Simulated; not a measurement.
# Structure relaxation of Ca3Ta

Method: DFT PBE, scalar-relativistic, plane waves, PAW. Cutoff 420 eV, Γ-centred k mesh, Gaussian smearing, no spin polarisation in the final step.

Ca3Ta was placed on the A15 structure type (Pm-3n, No. 223), with Ta in place of Si, Ca in place of Cr, at a guessed volume.

```
Ca Ta
1.0
     5.94406    0.00000    0.00000
     0.00000    5.94406    0.00000
     0.00000    0.00000    5.94406
Ca Ta
6 2
Direct
  0.00000 0.50000 0.25000
  0.00000 0.50000 0.75000
  0.25000 0.00000 0.50000
  0.75000 0.00000 0.50000
  0.50000 0.75000 0.00000
  0.50000 0.25000 0.00000
  0.00000 0.00000 0.00000
  0.50000 0.50000 0.50000
```

Cell and atoms relax at zero pressure; the relaxation can't lower the symmetry of the start. After a coarse first stage the cell is made exact in the group found at 0.06 Å.

The zero of energy is the elements' standard structures at the same level; no fitted shifts are applied.

What does it relax into?

It keeps Pm-3n (No. 223). The result has the A15 structure. Conventional cell: a = 6.312 Å. Ca is coordinated by 2 Ca at 3.16 Å, 4 Ta at 3.53 Å and 8 Ca at 3.87 Å; Ta is coordinated by 12 Ca at 3.53 Å.

```cif
data_structure
_symmetry_space_group_name_H-M 'Pm-3n'
_symmetry_Int_Tables_number 223
_cell_length_a 6.3116
_cell_length_b 6.3116
_cell_length_c 6.3116
_cell_angle_alpha 90.000
_cell_angle_beta 90.000
_cell_angle_gamma 90.000
_cell_volume 251.44
loop_
_atom_site_label
_atom_site_type_symbol
_atom_site_symmetry_multiplicity
_atom_site_Wyckoff_symbol
_atom_site_fract_x
_atom_site_fract_y
_atom_site_fract_z
_atom_site_occupancy
Ca1 Ca 6 c 0.00000 0.50000 0.25000 1
Ta1 Ta 2 a 0.00000 0.00000 0.00000 1
```

What are its volume, energy, density and gap?

The volume per atom is 31.43 Å³ and the density is 3.98 g/cm³. The energy over the elements is 0.86 eV/atom. The gap on the 6×6×6 mesh is 0 eV (a metal).

The final run used a 6×6×6 mesh on its 8-atom cell and 0.10 eV smearing. The k mesh leaves about 4 meV/atom of noise in metals. Spin–orbit coupling is left out. A later test with randomly moved atoms came back to it. The steps took of the order of 60 core-seconds in all.

Cost: 5 runs of about 4.4 core-minutes in all, on Arm Neoverse V2 (shared hosts).